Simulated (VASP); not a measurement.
# ZrSe₂: convergence, excitons by G0W0 and the Bethe-Salpeter equation

ZrSe₂, sheet, 3 atoms in the cell. PBE, G0W0 and BSE; PAW potentials Se_GW, Zr_sv_GW (PBE set). VASP 6.6.1.

Wanted: first bright excitation within 0.08 eV; binding of the first excitation within 0.15 eV.

GW step before the BSE: G0W0.

POSCAR of the starting run:
```
ZrSe2
1.0
    3.7980000000      0.0000000000      0.0000000000
   -1.8990000000     -3.2891644836      0.0000000000
    0.0000000000      0.0000000000    -15.0960000003
Se Zr
2 1
Direct
    0.0000000000      1.0000000000      0.3974562798
    0.3333333334      0.6666666666      0.6025437202
    0.6666666667      0.3333333333      0.5000000000
```

The series start from Conduction bands in the pairs: 4; Valence bands in the pairs: 4; k mesh: 4 × 4 × 1; Vacuum (Å): 12. Each series keeps the choices made before it, and each single choice may use up half of a tolerance. Times cover all steps of a run.

## Conduction bands in the pairs

| Conduction bands in the pairs | First bright excitation (eV) | Binding of the first excitation (eV) | Time (s) |
|---|---|---|---|
| 1 | 1.637 | 0.48 | 119 |
| 2 | 1.649 | 0.49 | 119 |
| 4 | 1.648 | 0.50 | 120 |
| 6 (reference) | 1.648 | 0.50 | 120 |

## Valence bands in the pairs

| Valence bands in the pairs | First bright excitation (eV) | Binding of the first excitation (eV) | Time (s) |
|---|---|---|---|
| 1 | 1.659 | 0.46 | 119 |
| 2 | 1.638 | 0.48 | 119 |
| 3 | 1.638 | 0.48 | 119 |
| 4 (reference) | 1.637 | 0.48 | 119 |

## k mesh

| k mesh | First bright excitation (eV) | Binding of the first excitation (eV) | Time (s) |
|---|---|---|---|
| 2 × 2 × 1 | 1.864 | -0.89 | 75 |
| 4 × 4 × 1 | 1.659 | 0.46 | 119 |
| 6 × 6 × 1 | 1.701 | 0.53 | 226 |
| 8 × 8 × 1 | 1.754 | 0.49 | 456 |
| 10 × 10 × 1 (reference) | 1.801 | 0.43 | 1001 |

## Vacuum (Å)

| Vacuum (Å) | First bright excitation (eV) | Binding of the first excitation (eV) | Time (s) |
|---|---|---|---|
| 8 | 1.815 | 0.33 | 562 |
| 12 | 1.801 | 0.43 | 1001 |
| 16 | 1.798 | 0.50 | 1220 |
| 20 (reference) | 1.800 | 0.56 | 2077 |

## Question

The rows run from the loosest to the tightest. For each series: choose the loosest value from which every tighter one stays within half of the tolerance.

## Answer

- Conduction bands in the pairs: 1
- Valence bands in the pairs: 1
- k mesh: 10 × 10 × 1, the tightest run, since the next looser one is off by more than half of the tolerance (convergence isn't shown beyond it)
- Vacuum (Å): 16

## All choices together

| Input | First bright excitation (eV) | Binding of the first excitation (eV) | Time (s) |
|---|---|---|---|
| chosen settings | 1.798 | 0.50 | 1220 |
| reference settings throughout | 1.784 | 0.58 | 2148 |

The chosen settings stay within the tolerance of the reference run, but the reference itself isn't shown to be converged in: k mesh.

## The input

INCAR.step1:
```
SYSTEM = ZrSe2
  PREC = Accurate
  ENCUT = 350
  ISMEAR = 0
  SIGMA = 0.02
  EDIFF = 1E-8
  LASPH = .True.
  KPAR = 4
  LWAVE = .True.
  LCHARG = .False.
```

INCAR.step2, as INCAR.step1 but for:
```
- EDIFF = 1E-8
+ EDIFF = 1E-7
+ ALGO = Exact
+ NELM = 1
+ LOPTICS = .True.
+ ISTART = 1
+ NBANDS = 132
+ NEDOS = 2000
```

INCAR.step3:
```
SYSTEM = ZrSe2
  PREC = Accurate
  ENCUT = 350
  ISMEAR = 0
  SIGMA = 0.02
  LASPH = .True.
  KPAR = 4
  LWAVE = .True.
  LCHARG = .False.
  ALGO = EVGW0
  NELMGW = 1
  ISTART = 1
  NBANDS = 132
  ENCUTGW = 80
  NOMEGA = 96
  OMEGAMAX = 20
  NBANDSGW = 32
  PRECFOCK = Fast
```

INCAR.step4:
```
SYSTEM = ZrSe2
  PREC = Accurate
  ENCUT = 350
  ISMEAR = 0
  SIGMA = 0.02
  LASPH = .True.
  KPAR = 4
  LWAVE = .False.
  LCHARG = .False.
  ALGO = BSE
  NBANDS = 132
  NBANDSO = 1
  NBANDSV = 1
  IBSE = 2
  NBSEEIG = 4
  ENCUTGW = 80
  PRECFOCK = Fast
  ANTIRES = 0
  OMEGAMAX = 25
  CSHIFT = 0.15
  NOMEGA = 1000
  ISTART = 1
```

KPOINTS:
```
Automatic mesh
0
Gamma
  10 10 1
  0 0 0
```

POSCAR:
```
ZrSe2
1.0
    3.7980000000      0.0000000000      0.0000000000
   -1.8990000000     -3.2891644836      0.0000000000
    0.0000000000      0.0000000000    -19.0960000003
Se Zr
2 1
Direct
    0.0000000000      1.0000000000      0.4189359028
    0.3333333334      0.6666666666      0.5810640972
    0.6666666667      0.3333333333      0.5000000000
```

Commands (each step's output is kept before the next begins):
```
cat potpaw_PBE.64/Se_GW/POTCAR potpaw_PBE.64/Zr_sv_GW/POTCAR > POTCAR
cp INCAR.step1 INCAR
mpirun -np 4 vasp_std > vasp.out
cp INCAR.step2 INCAR
mpirun -np 4 vasp_std > vasp.out
cp INCAR.step3 INCAR
mpirun -np 4 vasp_std > vasp.out
cp INCAR.step4 INCAR
mpirun -np 4 vasp_std > vasp.out
```

Limits: The Coulomb interaction isn't cut off between the sheet's copies, so the quasiparticle gap and the binding go on moving with the vacuum; bands, mesh and cutoff of the G0W0 step are small, so absolute energies aren't converged; the pairs hold 1 valence and 1 conduction bands, and what lies beyond is missing from ε.

The chosen input took VASP 6.6.1 1220 s on 4 cores (AMD EPYC 7R13 (Zen 3)), a shared host.
